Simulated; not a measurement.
# SrHfN2: the band gap up the ladder of functionals

One table from this session's results is given with a row withheld; the runs are named, their logs left out.

Program: an electronic-structure code. PAW datasets, plane waves. These are computed values for a spin-unpolarised cell that may be hypothetical; none is a measurement.

## The system as given

The cell was relaxed beforehand with r2SCAN.

The symmetry is R-3m (No. 166, trigonal); conventional cell a = 3.360 Å, c = 36.285 Å, 14.78 Å³ an atom. Near Sr stand 3 N at 2.43 Å; near Hf stand 6 N at 2.15–2.39 Å; near N stand 6 Sr at 2.43 Å; near N stand 3 Hf at 2.15 Å; near N stand 6 Hf at 2.39 Å.

As a file:

```xyz
8
Lattice="1.6798 0.9698 12.0950 -1.6798 0.9698 12.0950 0.0000 -1.9396 12.0950" Properties=species:S:1:pos:R:3 pbc="T T T"
Sr    0.0000    0.0000   31.7022
Sr    0.0000    0.0000    4.5828
Hf    0.0000    0.0000   13.4963
Hf    0.0000    0.0000   22.7886
N     0.0000    0.0000   18.1425
N     0.0000    0.0000   26.5178
N     1.6798    0.9698   12.0950
N     0.0000    0.0000    9.7672
```

Set-up of the first run:

input.yaml reads:

```yaml
crystal:
  lattice:
    - [1.6797567994, 0.9698080403, 12.0949854792]
    - [-1.6797567994, 0.9698080403, 12.0949854792]
    - [0.0, -1.9396160806, 12.0949854792]
  atoms:
    - { symbol: Sr, position: [0.8736997589, 0.8736997589, 0.8736997589] }
    - { symbol: Sr, position: [0.1263002411, 0.1263002411, 0.1263002411] }
    - { symbol: Hf, position: [0.3719533597, 0.3719533597, 0.3719533597] }
    - { symbol: Hf, position: [0.6280466403, 0.6280466403, 0.6280466403] }
    - { symbol: "N", position: [0.5, 0.5, 0.5] }
    - { symbol: "N", position: [0.7308202423, 0.7308202423, 0.7308202423] }
    - { symbol: "N", position: [1.0, 0.0, 0.0] }
    - { symbol: "N", position: [0.2691797577, 0.2691797577, 0.2691797577] }
kpoints:
  mp_grid: { grid: [8, 8, 8] }
  band_path:
    path:
      - [[0.0, 0.0, 0.0], [0.5, 0.5, 0.5], [0.8290471612918, 0.1709528387082, 0.5]]
      - [[0.5, -0.1709528387082, 0.1709528387082], [0.5, 3.528418969536e-16, -5.53067653478e-19], [0.0, 0.0, 0.0], [0.3354764193541, -0.3354764193541, -8.280368113092e-19]]
      - [[0.6645235806459, 2.109308434573e-16, 0.3354764193541], [0.5, -7.178512822837e-17, 0.5], [0.0, 0.0, 0.0]]
    npoints: 10
hamiltonian:
  xc: pbe
scf:
  occupations: { method: fermi_dirac, width: 0.02 }
  n_extra_bands: 6
output:
  forces: true
  stress: true
  eigenvalues: true
```

Launch:

```
$ dft run input.yaml --threads 2 --pin off --max-ram 20275MiB --backend cpu --events-out ev --progress --plain --runs-dir out
```

Steps of the session up to this table: PBE band path; r2SCAN at the same geometry; Single point with HSE06; PBE+SOC; PBE0 at the same geometry.

One table of the session follows, with a row left open; its other results are not shown here.

```
  level  gap (eV)
    PBE      0.27
 r2SCAN      0.42
  HSE06      0.94
PBE+SOC      0.27
   PBE0         ?
```

Estimate the missing values for PBE0.

As computed: gap (eV): 1.62. In the column «gap (eV)» it is the highest.

Meshes: PBE 8×8×8, r2SCAN 8×8×8, HSE06 6×6×6, PBE+SOC 8×8×8, PBE0 6×6×6

PBE reaches 29 % of the HSE06 value, and r2SCAN 44 %. PBE0 lies 0.68 eV above HSE06, which differs from it by screening the long-range exchange.

Limits of these values: Warnings in the runs' records: stress scf threshold loose, stress exchange threshold loose.

Run times: 5 timed runs behind this (inputs of 8 atoms) took 13 s to 4 min of wall time each (median 67 s), on 2 threads of AMD EPYC 7R13 (Zen 3), plus one NVIDIA H100 GPU for 3 of the runs. Of these: PBE band structure, 13 s on 2 threads; r2SCAN single point, 23 s on 2 threads; PBE0 single point, 3.7 min on one NVIDIA H100 GPU, with 2 threads; HSE06 single point, 4 min on one NVIDIA H100 GPU, with 2 threads. The times give a sense of scale, and aren't a controlled comparison. The hosts were shared with other jobs. The program was a development build.
